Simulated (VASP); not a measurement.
# MgTe (Fm-3m) in VASP: a series of runs

One crystal, MgTe, is run at these levels: PBE, HSE06; tasks: single point.

All numbers are computed with VASP 6.6.1; they aren't measurements. Logs are shortened: lines on timing, memory, paths and dates and some standing lists are left out, and cuts for length are marked.

## Step 1: The crystal as given

The structure is cubic, space group Fm-3m (No. 225). The conventional cell has a = 5.951 Å, b = 5.951 Å, c = 5.951 Å, α = 90.00°, β = 90.00°, γ = 90.00°. Mg (site symmetry m-3m) has 6 Te at 2.98 Å as nearest neighbours. Around Te (site symmetry m-3m) lie 6 Mg at 2.98 Å.

The cell was built by a generator and needn't be a form met in nature.

## Step 2: Single point, PBE

The input, INCAR:

```
ALGO = Normal ; EDIFF = 1E-6
ENCUT = 520 ; GGA = PE
ISIF = 2 ; ISMEAR = 0
LASPH = True ; LCHARG = False
LREAL = False ; LWAVE = False
NBANDS = 11 ; NELM = 100
PREC = Accurate ; SIGMA = 0.01
```

The input, KPOINTS:

```
k-points
0
Gamma
  6 6 6
```

The input, POSCAR:

```
MgTe
1.0
    0.0000000000      2.9754042741      2.9754042741
    2.9754042741      0.0000000000      2.9754042741
    2.9754042741      2.9754042741      0.0000000000
Mg Te
1 1
Direct
    0.0000000000      0.0000000000      0.0000000000
    0.5000000000      0.5000000000      0.5000000000
```

Potentials or basis: VASP PAW PBE potentials, release 64 (Mg, Te).

The run is started by

```bash
$ cat potpaw_PBE.64/Mg/POTCAR potpaw_PBE.64/Te/POTCAR > POTCAR
$ mpirun -np 1 vasp_std > vasp.out
```

OUTCAR:

```text
EDIFF = 1E-6
   ENCUT = 520
   GGA = PE
   ISIF = 2
   ISMEAR = 0
   LASPH = True
   LREAL = False
   NELM = 100
   PREC = Accurate

 ion  position               nearest neighbor table
   1  0.000  0.000  0.000-   2 2.98   2 2.98   2 2.98   2 2.98   2 2.98   2 2.98
   2  0.500  0.500  0.500-   1 2.98   1 2.98   1 2.98   1 2.98   1 2.98   1 2.98

  LATTYP: Found a face centered cubic cell.
 ALAT       =     5.9508085482

  Lattice vectors:

 A1 = (   0.0000000000,   2.9754042741,   2.9754042741)
 A2 = (   2.9754042741,   0.0000000000,   2.9754042741)
 A3 = (   2.9754042741,   2.9754042741,   0.0000000000)

Analysis of symmetry for initial positions (statically):
=====================================================================
 Subroutine PRICEL returns:
 Original cell was already a primitive cell.

 Routine SETGRP: Setting up the symmetry group for a
 face centered cubic supercell.

 Subroutine GETGRP returns: Found 48 space group operations
 (whereof 48 operations were pure point group operations)
 out of a pool of 48 trial point group operations.

The static configuration has the point symmetry O_h .

Analysis of symmetry for dynamics (positions and initial velocities):
=====================================================================
 Subroutine PRICEL returns:
 Original cell was already a primitive cell.

 Routine SETGRP: Setting up the symmetry group for a
 face centered cubic supercell.

 Subroutine GETGRP returns: Found 48 space group operations
 (whereof 48 operations were pure point group operations)
 out of a pool of 48 trial point group operations.

The dynamic configuration has the point symmetry O_h .

 Subroutine INISYM returns: Found 48 space group operations
 (whereof 48 operations are pure point group operations),
 and found     1 'primitive' translations

----------------------------------------------------------------------------------------

                                     Primitive cell

  volume of cell :      52.6827

  direct lattice vectors                    reciprocal lattice vectors
     0.000000000  2.975404274  2.975404274    -0.168044391  0.168044391  0.168044391
     2.975404274  0.000000000  2.975404274     0.168044391 -0.168044391  0.168044391
     2.975404274  2.975404274  0.000000000     0.168044391  0.168044391 -0.168044391

  length of vectors
     4.207857078  4.207857078  4.207857078     0.291061424  0.291061424  0.291061424

  position of ions in fractional coordinates (direct lattice)
     0.000000000  0.000000000  0.000000000
     0.500000000  0.500000000  0.500000000

  ion indices of the primitive-cell ions
   primitive index   ion index
                 1           1
                 2           2

----------------------------------------------------------------------------------------

 KPOINTS: k-points

Automatic generation of k-mesh.
 Grid dimensions read from file:
 generate k-points for:    6    6    6

 Generating k-lattice:

  Cartesian coordinates                     Fractional coordinates (reciprocal lattice)
    -0.028007399  0.028007399  0.028007399     0.166666667  0.000000000  0.000000000
     0.028007399 -0.028007399  0.028007399     0.000000000  0.166666667  0.000000000
     0.028007399  0.028007399 -0.028007399     0.000000000  0.000000000  0.166666667

  Length of vectors
     0.048510237  0.048510237  0.048510237

  Shift w.r.t. Gamma in fractional coordinates (k-lattice)
     0.000000000  0.000000000  0.000000000

 Subroutine IBZKPT returns following result:
 ===========================================

 Found     16 irreducible k-points:

 Following reciprocal coordinates:
            Coordinates               Weight
  0.000000  0.000000  0.000000      1.000000
  0.166667  0.000000  0.000000      8.000000
  0.333333  0.000000  0.000000      8.000000
  0.500000  0.000000  0.000000      4.000000
  0.166667  0.166667  0.000000      6.000000
  0.333333  0.166667  0.000000     24.000000
[... 8 lines left out ...]
 -0.333333  0.333333  0.166667     24.000000
 -0.333333  0.500000  0.166667     12.000000
   k-points           NKPTS =     16   k-points in BZ     NKDIM =     16   number of bands    NBANDS=     11
   number of dos      NEDOS =    301   number of ions     NIONS =      2
   total plane-waves  NPLWV =  32768
   dimension x,y,z NGX =    32 NGY =   32 NGZ =   32
   dimension x,y,z NGXF=    64 NGYF=   64 NGZF=   64
   ions per type =               1   1
   NGX,Y,Z   is equivalent  to a cutoff of  12.64, 12.64, 12.64 a.u.
   NGXF,Y,Z  is equivalent  to a cutoff of  25.29, 25.29, 25.29 a.u.
 SYSTEM =  unknown system
   PREC   = accura    normal or accurate (medium, high low for compatibility)
   ISTART =      0    job   : 0-new  1-cont  2-samecut
   ICHARG =      2    charge: 1-file 2-atom 10-const
   ISPIN  =      1    spin polarized calculation?
   LNONCOLLINEAR =      F non collinear calculations
   LSORBIT =      F    spin-orbit coupling
   LASPH  =      T    aspherical Exc in radial PAW
   ENCUT  =  520.0 eV  38.22 Ry    6.18 a.u.   7.82  7.82  7.82*2*pi/ulx,y,z
   NELM   =    100;   NELMIN=  2; NELMDL= -5     # of ELM steps
   EDIFF  = 0.1E-05   stopping-criterion for ELM
   LREAL  =      F    real-space projection
   EDIFFG = 0.1E-04   stopping-criterion for IOM
   NSW    =      0    number of steps for IOM
   IBRION =     -1    ionic relax: 0-MD 1-quasi-New 2-CG
   NFREE  =      0    steps in history (QN), initial steepest desc. (CG)
   ISIF   =      2    stress and relaxation
   ISYM   =      2    0-nonsym 1-usesym 2-fastsym
   POTIM  = 0.5000    time-step for ionic-motion
   TEBEG  =    0.0;   TEEND  =   0.0 temperature during run
   PSTRESS=    0.0 pullay stress
   NELECT =       8.0000    total number of electrons
   NUPDOWN=      -1.0000    fix difference up-down
   EMIN   =  10.00;   EMAX   =-10.00  energy-range for DOS
   EFERMI =   0.00;   METHOD = LEGACY
   ISMEAR =     0;   SIGMA  =   0.01  broadening in eV -4-tet -1-fermi 0-gaus
   EFERMI_NEDOS =   21; number of points for ismear=-14 and -15
   IALGO  =     38    algorithm
   IMIX   =      4    mixing-type and parameters
     AMIX     =   0.40;   BMIX     =  1.00
     AMIX_MAG =   1.60;   BMIX_MAG =  1.00
  volume/ion in A,a.u.               =      26.34       177.76
  Fermi-wavevector in a.u.,A,eV,Ry     =   0.873405  1.650496 10.379010  0.762836
  Thomas-Fermi vector in A             =   1.992791
   LORBIT       =      0    0 simple, 1 ext, 2 COOP (PROOUT), +10 PAW based schemes
   GGA     = PE    functional components
   LHFCALC =     F    Hartree Fock is set to
   AEXX    =    0.0000 exact exchange contribution
   IVDW    =     0    specifies the selected vdW correction
   LEPSILON=     F    determine dielectric tensor
   LRPA    =     F    only Hartree local field effects (RPA)
 non-spin polarized calculation
 Gauss-broadening in eV      SIGMA  =   0.01
  energy-cutoff  :      520.00
  volume of cell :       52.68
 maximum number of plane-waves:      1435
   NGX = 15   NGY = 15   NGZ = 15

 number of electron       7.9999999 magnetization

 Free energy of the ion-electron system (eV)
  ---------------------------------------------------
  ext. energy  EPLUGINS =         0.00000000
  ---------------------------------------------------
  free energy    TOTEN  =        -6.26495502 eV

  energy without entropy =       -6.26495502  energy(sigma->0) =       -6.26495502

 E-fermi :   4.6144     XC(G=0):  -9.0740

 val. band max:        4.5426443444   @ k =   0.0000   0.0000   0.0000
 cond. band min:       4.9707292287   @ k =   0.5000   0.5000   0.0000
 fundamental gap:      0.4280848844
 Fermi energy:         4.6143976685

 k-point     1 :       0.0000    0.0000    0.0000
  band No.  band energies     occupation
      1      -6.8629      2.00000
      2       4.5426      2.00000
      3       4.5426      2.00000
      4       4.5426      2.00000
      5       6.7097      0.00000
      6      10.5425      0.00000
      7      10.5425      0.00000
      8      10.5425      0.00000
      9      12.7547      0.00000
     10      12.7547      0.00000
     11      12.8699      0.00000

 k-point     2 :       0.1667    0.0000    0.0000
  band No.  band energies     occupation
      1      -6.6380      2.00000
      2       2.7368      2.00000
      3       4.3930      2.00000
      4       4.3930      2.00000
      5       7.8551      0.00000
      6      10.4864      0.00000
      7      10.5197      0.00000
      8      10.5197      0.00000
      9      11.5366      0.00000
     10      11.5366      0.00000
     11      12.2441      0.00000

 k-point     3 :       0.3333    0.0000    0.0000
  band No.  band energies     occupation
      1      -6.0886      2.00000
      2       0.6223      2.00000
      3       4.1423      2.00000
      4       4.1423      2.00000
      5       7.8638      0.00000
      6       9.3978      0.00000
      7       9.3978      0.00000
      8      10.9372      0.00000
      9      12.8640      0.00000
     10      13.2731      0.00000
     11      13.2731      0.00000

 k-point     4 :       0.5000    0.0000    0.0000
  band No.  band energies     occupation
      1      -5.7316      2.00000
      2      -0.2942      2.00000
      3       4.0350      2.00000
      4       4.0350      2.00000
      5       7.7199      0.00000
      6       8.9777      0.00000
      7       8.9777      0.00000
      8      10.6011      0.00000
      9      14.8248      0.00000
     10      15.6635      0.00000
     11      15.6635      0.00000
[... 127 lines left out ...]
 k-point    14 :       0.5000    0.3333    0.1667
  band No.  band energies     occupation
      1      -5.7047      2.00000
      2       0.8057      2.00000
      3       2.2742      2.00000
      4       3.1935      2.00000
      5       7.4622      0.00000
      6       9.6801      0.00000
      7       9.7529      0.00000
      8      12.3119      0.00000
      9      13.5716      0.00000
     10      15.2732      0.00000
     11      15.6620      0.00000

 k-point    15 :      -0.3333    0.3333    0.1667
  band No.  band energies     occupation
      1      -5.4575      2.00000
      2       0.5458      2.00000
      3       1.8211      2.00000
      4       2.7680      2.00000
      5       7.7124      0.00000
      6       9.2288      0.00000
      7      11.4771      0.00000
      8      11.6486      0.00000
      9      13.4662      0.00000
     10      14.5740      0.00000
     11      16.7593      0.00000

 k-point    16 :      -0.3333    0.5000    0.1667
  band No.  band energies     occupation
      1      -5.3632      2.00000
      2       0.8593      2.00000
      3       1.9065      2.00000
      4       1.9745      2.00000
      5       6.8244      0.00000
      6       9.3199      0.00000
      7      10.9766      0.00000
      8      12.8028      0.00000
      9      14.9639      0.00000
     10      16.0650      0.00000
     11      16.9849      0.00000

------------------------ aborting loop because EDIFF is reached ----------------------------------------

  FORCE on cell =-STRESS in cart. coord.  units (eV):
  Direction    XX          YY          ZZ          XY          YZ          ZX
  --------------------------------------------------------------------------------------
  -------------------------------------------------------------------------------------
  Total        0.1898065      0.1898065      0.1898065     -0.0000000      0.0000000     -0.0000000
  in kB        5.7723647      5.7723647      5.7723647     -0.0000000      0.0000000     -0.0000000
  external PRESSURE =       5.7723647 kB  Pullay stress =       0.0000000 kB

 VOLUME and BASIS-vectors are now :
 -----------------------------------------------------------------------------
  energy-cutoff  :      520.00
  volume of cell :       52.68
      direct lattice vectors                 reciprocal lattice vectors
     0.000000000  2.975404274  2.975404274    -0.168044391  0.168044391  0.168044391
     2.975404274  0.000000000  2.975404274     0.168044391 -0.168044391  0.168044391
     2.975404274  2.975404274  0.000000000     0.168044391  0.168044391 -0.168044391

 POSITION                                       TOTAL-FORCE (eV/Angst)
 -----------------------------------------------------------------------------------
      0.00000      0.00000      0.00000        -0.000000      0.000000      0.000000
      2.97540      2.97540      2.97540         0.000000     -0.000000     -0.000000
 -----------------------------------------------------------------------------------
    total drift:                               -0.000000     -0.000000      0.000000

  FREE ENERGIE OF THE ION-ELECTRON SYSTEM (eV)
  ---------------------------------------------------
  free  energy   TOTEN  =        -6.2649550196 eV

  energy  without entropy=       -6.2649550196  energy(sigma->0) =       -6.26495502
```

Wall time 7.3 s (1 thread of Intel Xeon 6975P-C (Granite Rapids), shared host); peak memory 0.17 GiB.

What came out:

```yaml
Free_energy: -6.2650 eV
Pressure: 0.6 GPa
Band_gap_on_the_k_mesh: 0.43 eV, indirect (least direct gap 2.17 eV)
```

Caveat: spin-orbit coupling is left out, which moves the levels of the heavy elements.

## Step 3: Single point, HSE06

POSCAR is that of step 2.

The input, INCAR.step1:

```
SYSTEM = MgTe
  PREC = Accurate
  ENCUT = 520
  EDIFF = 1E-5
  ISMEAR = 0
  SIGMA = 0.01
  LREAL = .False.
  LASPH = .True.
  NELM = 100
  ALGO = Normal
  ISIF = 2
  LWAVE = .True.
  LCHARG = .False.
  GGA = PE
  NBANDS = 11
```

The input, INCAR.step2:

```
SYSTEM = MgTe
  PREC = Accurate
  ENCUT = 520
  EDIFF = 1E-7
  ISMEAR = 0
  SIGMA = 0.01
  LREAL = .False.
  LASPH = .True.
  NELM = 100
  ALGO = Normal
  ISIF = 2
  LWAVE = .False.
  LCHARG = .False.
  GGA = PE
  LHFCALC = .True.
  HFSCREEN = 0.2079
  PRECFOCK = Normal
  ISTART = 1
  NBANDS = 11
```

The input, KPOINTS:

```
regular mesh
0
Gamma
  6 6 6
  0 0 0
```

Potentials or basis: VASP PAW PBE potentials, release 64 (Mg, Te).

The run is started by

```bash
$ cat potpaw_PBE.64/Mg/POTCAR potpaw_PBE.64/Te/POTCAR > POTCAR
$ cp INCAR.step1 INCAR
$ mpirun -np 1 vasp_std > vasp.out
$ cp INCAR.step2 INCAR
$ mpirun -np 1 vasp_std > vasp.out
```

Run time: 7.7 min. Hardware: 1 thread of Intel Xeon 6975P-C (Granite Rapids), shared host; peak memory 0.3 GiB.

It converged, with:

- Free energy: -7.4127 eV
- Pressure: -0.8 GPa
- Band gap on the k mesh: 1.04 eV, indirect (least direct gap 2.87 eV)

Levels at points of the mesh, in eV from the valence-band top:
```tsv
k point	band 1	band 2	band 3	band 4	band 5	band 6	band 7	band 8	band 9
(0.00, 0.00, 0.00)	-12.48	0.00	0.00	0.00	2.87	6.84	6.84	6.84	9.19
(0.50, 0.00, 0.00)	-11.20	-5.29	-0.55	-0.55	3.87	5.24	5.24	7.11	11.46
(0.50, 0.50, 0.00)	-10.82	-4.47	-1.98	-1.98	1.04	3.78	11.26	11.26	11.64
```

Caveat: the PAW data sets were made with another functional, which shifts forces and pressure a little; spin-orbit coupling is left out, which moves the levels of the heavy elements. A k mesh can miss the band edges.
